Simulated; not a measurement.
# LuHg: the cost of one run

Program: an electronic-structure code. Level of theory: DFT r²SCAN + rVV10, scalar-relativistic, plane waves, PAW. These are calculated values, not measurements.

### Step 1. The starting structure

It takes space group Pm-3m (No. 221, cubic). Conventional cell: a = 3.607 Å, b = 3.607 Å, c = 3.607 Å, α = 90.00°, β = 90.00°, γ = 90.00°. Lu (site symmetry m-3m) has 8 Hg at 3.12 Å as nearest neighbours. Around Hg (site symmetry m-3m) lie 8 Lu at 3.12 Å.

Coordinates:

```cif
data_structure
_symmetry_space_group_name_H-M 'P 1'
_symmetry_Int_Tables_number 1
_cell_length_a 3.6070
_cell_length_b 3.6070
_cell_length_c 3.6070
_cell_angle_alpha 90.000
_cell_angle_beta 90.000
_cell_angle_gamma 90.000
_cell_volume 46.93
loop_
_atom_site_label
_atom_site_type_symbol
_atom_site_fract_x
_atom_site_fract_y
_atom_site_fract_z
_atom_site_occupancy
Lu1 Lu 0.00000 0.00000 0.00000 1
Hg1 Hg 0.50000 0.50000 0.50000 1
```

At PBE, an earlier run found 2.94 GPa for this cell of 23.464 Å³/atom (8×8×8 mesh), no gap.

### Step 2. At the given cell

input.yaml reads:

```yaml
crystal:
  lattice:
    - [3.6069977059, 0.0, 0.0]
    - [0.0, 3.6069977059, 0.0]
    - [0.0, 0.0, 3.6069977059]
  atoms:
    - { symbol: Lu, position: [0.0, 0.0, 0.0] }
    - { symbol: Hg, position: [0.5, 0.5, 0.5] }
basis:
  ecutwfc: 500
  ecutrho_ratio: 4
kpoints:
  mp_grid: { grid: [8, 8, 8] }
hamiltonian:
  xc: r2scan
  dispersion: rvv10
scf:
  occupations: { method: gaussian, width: 0.05 }
output:
  forces: true
  stress: true
  eigenvalues: true
```

Command:

```
$ dft run input.yaml --threads 4 --pin off --max-ram 6144MiB --backend cpu --events-out ev --progress --plain --runs-dir out
```

**Question.** How long does this run take on 4 threads of Arm Neoverse V2, shared host, and how much memory does it need?

About 2.3 s, with a peak of 0.46 GiB.
